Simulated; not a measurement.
An input:

```yaml
crystal:
  lattice:
    - [-2.6659935074, 2.667334905, 1.4917599753]
    - [2.667334905, -2.6659935074, 1.4917599753]
    - [2.6768347955, 2.6768347955, -1.4893032032]
  atoms:
    - { symbol: Ge, position: [0.9998212525, 0.0001787475, 0.0] }
    - { symbol: Ge, position: [0.7501787475, 0.2498212525, 0.5] }
hamiltonian:
  xc: blyp
  pseudopotentials:
    kind: paw
    paw:
      Ge: "pseudopotentials/Ge.paw"
basis:
  ecutwfc: 420
  fft_grid_basis: typed
kpoints:
  mp_grid: { grid: [20, 20, 14], shift: [0, 0, 0] }
magnetization:
  spin_polarized: false
scf:
  occupations: { method: fermi_dirac, width: 0.1 }
```

Output

```
Engine: dft, aarch64-unknown-linux-gnu
Pseudopotentials: kind: paw
Pseudopotential: Ge, paw, valence charge 14, recommended cutoff 420 eV (normal) 
Functional definition: BLYP
  parameter beta = 0.0042
  parameter a = 0.04918
  parameter b = 0.132
  parameter c = 0.2533
  parameter d = 0.349
  exchange = b88_x(beta = beta)
  correlation = lyp_c(a = a, b = b, c = c, d = d)
Crystal: 2 atoms, lattice volume = 42.605 Å³
Basis set: ecut = 420 eV, 817 PW (Γ), exchange–correlation on 60×60×60 points (8 copies of the dense FFT grid, shifted against one another)
Bands: 18, of which v1, the nominal top of the filled ones, is band 14 counted from 1 (13 counted from 0)
Symmetry: 4 space group operations
Space group: C2/c (ITA 15), of the structure as read, at distance tolerance 3.5e-5 Å
k-points: 1482 of 5600
Non-local potential: Ge, projectors of the file, l = 0: 2, l = 1: 2, l = 2: 3, l = 3: 1
PAW form: soft (Blöchl's): semilocal exchange-correlation on the pseudo side does not see the compensation charge
PAW frozen core: Ge, regenerated for the run's functional, and the local potential with it (the file was generated under x = pbe(κ = 0.804, μ = 0.2195149727645171), c = pbe(β = 0.06672455060314922))
PAW one-centre angular grid: Ge, 590 points (default); XC on 64 Gauss nodes
Initial density: superposition of atomic densities (neutral atoms: chi_scale 0, normalization atom), corrected by the library's trained network
Initial wavefunctions: pseudopotential atomic-orbital guess
Functional: x = b88, c = lyp
SCF iter   1: F=—  HF=-8609.702262 eV  |F-HF|=—  |Δ(HF+E_count)|=         —  Δρ=7.78e-3  dr2=2.45e-2  ethr=1.77e-3  ⟨swp⟩=5.2  Hψ=110166  notcnv=0
SCF iter   2: F=—  HF=-8609.697270 eV  |F-HF|=—  |Δ(HF+E_count)|=   4.99e-3  Δρ=5.16e-3  dr2=1.19e-2  ethr=8.77e-5  ⟨swp⟩=1.0  Hψ=38532  notcnv=0
SCF iter   3: F=—  HF=-8609.694209 eV  |F-HF|=—  |Δ(HF+E_count)|=   3.06e-3  Δρ=1.38e-3  dr2=5.26e-4  ethr=4.26e-5  ⟨swp⟩=2.7  Hψ=44446  notcnv=0
SCF iter   4: F=—  HF=-8609.693928 eV  |F-HF|=—  |Δ(HF+E_count)|=   2.81e-4  Δρ=4.95e-4  dr2=7.63e-5  ethr=1.88e-6  ⟨swp⟩=2.0  Hψ=46461  notcnv=0
SCF iter   5: F=—  HF=-8609.693988 eV  |F-HF|=—  |Δ(HF+E_count)|=   6.03e-5  Δρ=2.40e-4  dr2=1.19e-5  ethr=2.72e-7  ⟨swp⟩=2.0  Hψ=47565  notcnv=0
SCF iter   6: F=—  HF=-8609.693976 eV  |F-HF|=—  |Δ(HF+E_count)|=   1.22e-5  Δρ=4.92e-5  dr2=7.17e-7  ethr=4.24e-8  ⟨swp⟩=2.0  Hψ=47347  notcnv=0
SCF iter   7: F=-8609.693976 eV  HF=-8609.693976 eV  |F-HF|=8.68e-9  |Δ(HF+E_count)|=   2.32e-7  Δρ=5.30e-6  dr2=8.71e-9  ethr=3.57e-10  ⟨swp⟩=2.7  Hψ=55155  notcnv=0
SCF 1 converged in 7 iterations: F = -8609.693976 eV  dr2 = 8.71e-9
SCF converged after 7 iterations
Free energy (F): -8609.693976 eV
Harris-Foulkes:  -8609.693976 eV  (|F-HF|=8.68e-9)
Internal energy: -8609.662724 eV  (E = F + TS)
E sigma→0 (E₀):  -8609.678350 eV
Entropy (-TS):   -0.031252 eV (-15.626 meV/atom)
Fermi energy:    9.570679 eV
--- Per-component energies (eV) ---
  E_band       = -263.735200
  E_kinetic    = 220.559402
  E_local      = -4507.344383  (includes V_loc(G=0)·N_el)
  E_nonlocal   = 822.218377
  E_hartree    = 1969.120837
  E_xc         = -148.074049
  E_vxc        = -124.308478  (∫ρ·V_xc dr)
  E_paw        = -4056.671534  (= ΣΔE_a)
  E_vpaw       = -613.101146  (= ΣTr[D̂ρ^β])
  E_aug_tail   = 0.000544  (compensation charges beyond the density's cutoff)
  E_ewald      = -2909.693254
  E_core_change = 0.221336  (= ΣΔE_core)
  E_smearing   = -0.031252  (= −TS)
  E_closure    = -0.000000  (closes the sum)
  Σ components = -8609.693976   (vs F -8609.693976, Δ=0.00e0)
```

Run time: the run behind this (2 atoms in its input) needed 40 s of wall time on 2 threads of Arm Neoverse N1. The host was shared, and the program was a development build.
